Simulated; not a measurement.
**ZrAs (antiNiAs): a single-point run**

Wanted: a converged single-point run for ZrAs (antiNiAs), and a check of what comes out. The structure is shown as the input types it.

Program: an electronic-structure code. Level of theory: DFT PBE, scalar-relativistic, plane waves, PAW. These are calculated values, not measurements.

1 further run of the same task is left out (it didn't finish). Runs told in other sessions of the task aren't counted.

### 1 The starting structure

The structure is hexagonal, space group P6_3/mmc (No. 194). The conventional cell has a = 3.765 Å, b = 3.765 Å, c = 6.696 Å, α = 90.00°, β = 90.00°, γ = 120.00°. Zr (site symmetry -6m2) is surrounded by 6 As at 2.74 Å. Around As (site symmetry -3m) lie 6 Zr at 2.74 Å.

As a file:

```cif
data_structure
_symmetry_space_group_name_H-M 'P6_3/mmc'
_symmetry_Int_Tables_number 194
_cell_length_a 3.7646
_cell_length_b 3.7646
_cell_length_c 6.6959
_cell_angle_alpha 90.000
_cell_angle_beta 90.000
_cell_angle_gamma 120.000
_cell_volume 82.18
loop_
_atom_site_label
_atom_site_type_symbol
_atom_site_symmetry_multiplicity
_atom_site_Wyckoff_symbol
_atom_site_fract_x
_atom_site_fract_y
_atom_site_fract_z
_atom_site_occupancy
Zr1 Zr 2 c 0.33333 0.66667 0.25000 1
As1 As 2 a 0.00000 0.00000 0.00000 1
```

### 2 Input and run

input.yaml reads:

```yaml
crystal:
  lattice:
    - [3.764619984193, 0.0, 0.0]
    - [-1.882309992097, 3.260256541906, 0.0]
    - [0.0, 0.0, 6.6958771219]
  atoms:
    - { symbol: Zr, position: [0.3333333333333, 0.6666666666667, 0.25] }
    - { symbol: Zr, position: [0.6666666666667, 0.3333333333333, 0.75] }
    - { symbol: As, position: [0.0, 0.0, 0.0] }
    - { symbol: As, position: [0.0, 0.0, 0.5] }
basis:
  ecutwfc: 420
  ecutrho_ratio: 1
kpoints:
  mp_grid: { grid: [10, 10, 6] }
hamiltonian:
  xc: pbe
scf:
  occupations: { method: gaussian, width: 0.05 }
  max_iter: 100
output:
  forces: true
  stress: true
```

Command:

```console
> dft run input.yaml --threads 2 --pin off --max-ram 2662MiB --backend cpu --events-out ev --progress --plain --runs-dir out
```

What happens when this is run?

The program finished normally, with warnings (cutoff below recommended). Its log warns: «basis.ecutrho_ratio = 1 (ecutrho = 420 eV) is below the records' recommended 1680 eV»

Look at the input: basis.ecutrho_ratio is 1. The density cutoff must be at least four times the energy cutoff of the waves.

Run again and compare: set basis.ecutrho_ratio to 4.

Of two timed runs behind this (inputs of 4 atoms), the shorter needed 5.3 s of wall time and the longer 32 s, on 2 threads of Arm Neoverse V2. Of these: PBE single point, 32 s. The hosts were shared, and the program was a development build.
